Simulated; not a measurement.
A plane-wave DFT run (scalar-relativistic PAW potentials unless the input names others): input and command.

```yaml
crystal:
  lattice:
    - [6.2409261921, 0.0, 0.0]
    - [0.0, 6.2409261921, 0.0]
    - [0.0, 0.0, 2.7634559081]
  atoms:
    - { symbol: P, position: [0.2643032161, 0.7643032161, 0.0] }
    - { symbol: P, position: [0.2356967839, 0.2643032161, 0.0] }
    - { symbol: P, position: [0.7356967839, 0.2356967839, 0.0] }
    - { symbol: P, position: [0.7643032161, 0.7356967839, 0.0] }
    - { symbol: O, position: [0.0, 0.0, 0.0] }
    - { symbol: O, position: [0.5, 0.5, 0.0] }
    - { symbol: O, position: [0.1532720237, 0.6532720237, 0.5] }
    - { symbol: O, position: [0.3467279763, 0.1532720237, 0.5] }
    - { symbol: O, position: [0.8467279763, 0.3467279763, 0.5] }
    - { symbol: O, position: [0.6532720237, 0.8467279763, 0.5] }
basis:
  ecutwfc: 420
kpoints:
  mp_grid: { grid: [6, 6, 10] }
hamiltonian:
  xc: pbe
scf:
  occupations: { method: gaussian, width: 0.02 }
  mixing: { algorithm: broyden, beta: 0.1 }
output:
  forces: true
  eigenvalues: true
  stress: true
```

```bash
dft run input.yaml --threads 1 --pin off --max-ram 2560MiB --backend cpu --events-out ev --progress --plain --runs-dir out
```

Abridged log:
```
Basis set: ecut = 420 eV, 2109 PW (Γ), exchange–correlation on 90×90×40 points (8 copies of the dense FFT grid, shifted against one another)
Bands: 38, of which v1, the nominal top of the filled ones, is band 28 counted from 1 (27 counted from 0)
Symmetry: 16 space group operations
k-points: 60 of 360
SCF iter   1: F=—  HF=-6420.103981 eV  |F-HF|=—  |Δ(HF+E_count)|=         —  Δρ=8.50e-3  dr2=8.12e-2  ethr=1.77e-3  ⟨swp⟩=7.5  Hψ=11692  notcnv=0  defer=5
SCF iter   2: F=—  HF=-6420.097234 eV  |F-HF|=—  |Δ(HF+E_count)|=   6.75e-3  Δρ=7.26e-3  dr2=5.63e-2  ethr=1.45e-4  ⟨swp⟩=1.9  Hψ=3178  notcnv=0  defer=165  κ⁻¹=1.0e0(r=1)
SCF iter   3: F=—  HF=-6420.083899 eV  |F-HF|=—  |Δ(HF+E_count)|=   1.33e-2  Δρ=4.38e-3  dr2=1.79e-2  ethr=1.01e-4  ⟨swp⟩=2.4  Hψ=2938  notcnv=0  defer=124  κ⁻¹=5.2e-3(r=2)
automatic band count: iteration 3 solves 37 bands in place of 38: the levels show a gap, and the empty bands left out lie too high to hold charge; the band table lists the bands solved (type scf.n_extra_bands for more)
SCF iter   4: F=—  HF=-6420.080180 eV  |F-HF|=—  |Δ(HF+E_count)|=   3.72e-3  Δρ=3.18e-3  dr2=8.66e-3  ethr=3.19e-5  ⟨swp⟩=2.3  Hψ=2553  notcnv=0  defer=143  κ⁻¹=4.2e-3(r=3)
SCF iter   5: F=—  HF=-6420.078285 eV  |F-HF|=—  |Δ(HF+E_count)|=   1.90e-3  Δρ=7.50e-4  dr2=3.34e-4  ethr=1.55e-5  ⟨swp⟩=2.6  Hψ=3921  notcnv=0  defer=143  κ⁻¹=4.1e-5(r=4)
SCF iter   6: F=—  HF=-6420.078248 eV  |F-HF|=—  |Δ(HF+E_count)|=   3.68e-5  Δρ=5.59e-4  dr2=2.60e-4  ethr=5.97e-7  ⟨swp⟩=2.4  Hψ=3586  notcnv=0  defer=143  κ⁻¹=3.1e-5(r=5)
SCF iter   7: F=—  HF=-6420.078292 eV  |F-HF|=—  |Δ(HF+E_count)|=   4.38e-5  Δρ=1.68e-4  dr2=2.05e-5  ethr=4.65e-7  ⟨swp⟩=2.6  Hψ=3543  notcnv=0  defer=143  κ⁻¹=5.6e-6(r=6)
SCF iter   8: F=—  HF=-6420.078308 eV  |F-HF|=—  |Δ(HF+E_count)|=   1.60e-5  Δρ=3.06e-4  dr2=8.83e-5  ethr=3.66e-8  ⟨swp⟩=2.7  Hψ=3710  notcnv=0  defer=143  κ⁻¹=5.1e-6(r=7)
SCF iter   9: F=—  HF=-6420.078297 eV  |F-HF|=—  |Δ(HF+E_count)|=   1.17e-5  Δρ=8.70e-5  dr2=6.59e-6  ethr=3.66e-8  ⟨swp⟩=2.0  Hψ=3573  notcnv=0  defer=143  κ⁻¹=2.1e-7(r=8)
SCF iter  10: F=—  HF=-6420.078295 eV  |F-HF|=—  |Δ(HF+E_count)|=   1.71e-6  Δρ=7.21e-5  dr2=4.81e-6  ethr=1.18e-8  ⟨swp⟩=1.8  Hψ=2251  notcnv=0  defer=143  κ⁻¹=1.6e-7(r=8)
SCF iter  11: F=—  HF=-6420.078294 eV  |F-HF|=—  |Δ(HF+E_count)|=   6.95e-7  Δρ=1.91e-5  dr2=2.48e-7  ethr=8.59e-9  ⟨swp⟩=2.0  Hψ=3572  notcnv=0  defer=143  κ⁻¹=1.8e-8(r=8)
SCF iter  12: F=—  HF=-6420.078294 eV  |F-HF|=—  |Δ(HF+E_count)|=   3.41e-8  Δρ=1.44e-5  dr2=1.29e-7  ethr=1.79e-10  ⟨swp⟩=10.8  Hψ=9313  notcnv=0  κ⁻¹=2.5e-8(r=8)
SCF iter  13: F=—  HF=-6420.078294 eV  |F-HF|=—  |Δ(HF+E_count)|=   3.96e-8  Δρ=1.37e-5  dr2=1.56e-7  ethr=1.79e-10  ⟨swp⟩=4.5  Hψ=7013  notcnv=0  κ⁻¹=9.2e-8(r=8)
SCF iter  14: F=-6420.078294 eV  HF=-6420.078294 eV  |F-HF|=1.90e-9  |Δ(HF+E_count)|=   3.45e-8  Δρ=2.21e-6  dr2=3.20e-9  ethr=1.79e-10  ⟨swp⟩=3.2  Hψ=8213  notcnv=0
SCF 1 converged in 14 iterations: F = -6420.078294 eV  dr2 = 3.20e-9
SCF converged after 14 iterations
Stability not checked: this state was not tested for a lower state beside it, because the mixer in use, unlike msr1, does not test its closes by its own steps (another_mixer; see scf.mixing.algorithm and scf.lower_state_search)
Free energy (F): -6420.078294 eV
Harris-Foulkes:  -6420.078294 eV  (|F-HF|=1.90e-9)
Internal energy: -6420.078294 eV  (E = F + TS)
E sigma→0 (E₀):  -6420.078294 eV
Fermi energy:    8.617559 eV
--- Forces (eV/Å), atoms counted from 1 ---
  atom   1  P     -0.00217522    -0.00217522     0.00000000
  atom   2  P      0.00217522    -0.00217522     0.00000000
  atom   3  P      0.00217522     0.00217522     0.00000000
  atom   4  P     -0.00217522     0.00217522     0.00000000
  atom   5  O      0.00000000     0.00000000     0.00000000
  atom   6  O      0.00000000     0.00000000     0.00000000
  atom   7  O      0.00211566     0.00211566     0.00000000
  atom   8  O     -0.00211566     0.00211566     0.00000000
  atom   9  O     -0.00211566    -0.00211566     0.00000000
  atom  10  O      0.00211566    -0.00211566     0.00000000
--- Stress (GPa, compression-positive) ---
       -0.003164       0.000000       0.000000
        0.000000      -0.003164       0.000000
        0.000000       0.000000      -0.033877
  P = ⅓ Tr σ = -0.0134 GPa (-0.134 kbar)
```

Apart from outputs, empty bands and the relaxation, which only the reference makes, the input differs from a reference run on usual settings in scf.mixing.algorithm: not typed → "broyden"; scf.mixing.beta: not typed → 0.1. The reference, at the same geometry, ended its own course with pressure -0.01 GPa, largest force 0.003 eV/Å, gap on the mesh 0.66 eV. This run converged in 14 SCF iterations with an energy at zero smearing within 0.01 meV/atom of the reference's, pressure -0.01 GPa, largest force 0.003 eV/Å, gap on the mesh 0.66 eV.

Time: 17 s on 1 thread of Intel(R) Xeon(R) CPU @ 2.60GHz (Ice Lake), on a shared host, peak memory 0.51 GiB.